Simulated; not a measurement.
# LaBi: the cell at several levels of theory

An exercise on one series of results from a longer session: the logs are not shown, and one member is left open.

The runs shown are made with an electronic-structure code. PAW datasets, plane waves, zero pressure. Spin-unpolarised throughout. Whether this structure exists isn't addressed.

## The cell

In-plane lattice: a = 5.650 Å, b = 5.650 Å, γ = 120.0°; thickness between the outer nuclei 0.40 Å. Around La lie 3 Bi at 3.29 Å; around Bi lie 3 La at 3.29 Å.

As a file:

```xyz
2
Lattice="5.6504 0.0000 0.0000 -2.8252 4.8934 0.0000 0.0000 0.0000 16.0000" Properties=species:S:1:pos:R:3 pbc="T T F"
La    0.0000    3.2623    8.0000
Bi    2.8252    1.6311    8.4000
```
Periodic in the plane only; c spans the vacuum.

The first run:

Input file input.yaml:

```yaml
crystal:
  lattice:
    - [5.6504493963, 0.0, 0.0]
    - [-2.8252246982, 4.89343272, 0.0]
    - [0.0, 0.0, 16.0]
  atoms:
    - { symbol: La, position: [0.3333333333, 0.6666666667, 0.5] }
    - { symbol: Bi, position: [0.6666666667, 0.3333333333, 0.525] }
  periodic: [true, true, false]
kpoints:
  mp_grid: { grid: [6, 6, 1] }
hamiltonian:
  xc: pbe
scf:
  occupations: { method: fermi_dirac, width: 0.02 }
relax:
  f_tol: 0.005
  cell: {}
output:
  write_density: true
  write_potential: true
  elf: true
  volumetric_format: npy
```

Steps of the session up to this table: Relaxing with PBE; Relaxation with r2SCAN; Relaxing with PBEsol; Relaxation with LDA; Relaxation with HSE06.

One of the session's tables, all rows but one given; the rest of the session is left out.

```
 level  a (Å)  area (Å²/atom)
   PBE      ?               ?
r2SCAN  5.394          12.599
PBEsol  5.337          12.335
   LDA  5.296          12.145
 HSE06  5.380          12.534
```

**Question.** Estimate the row for PBE.

The run gave: a (Å): 5.407; area (Å²/atom): 12.659. In the column «a (Å)» it is the highest.

LDA gives the smallest cell and PBE the largest; they differ by 4.2 % in area, a mean of 2.1 % in length.

To keep in mind: Warnings in the runs' records: band table not solved further, xc potential rough in thin density, slab cell height set.

Wall time of the runs with 2 atoms in the input: PBEsol relaxation, 12 s; r2SCAN relaxation, 21 s; LDA relaxation, 30 s; PBE relaxation, 46 s; HSE06 relaxation, 2.3 min. They ran on one NVIDIA H100 GPU, with 2 threads of AMD EPYC 7R13 (Zen 3). This isn't a like-for-like benchmark. The hosts were shared, and the program was a development build.
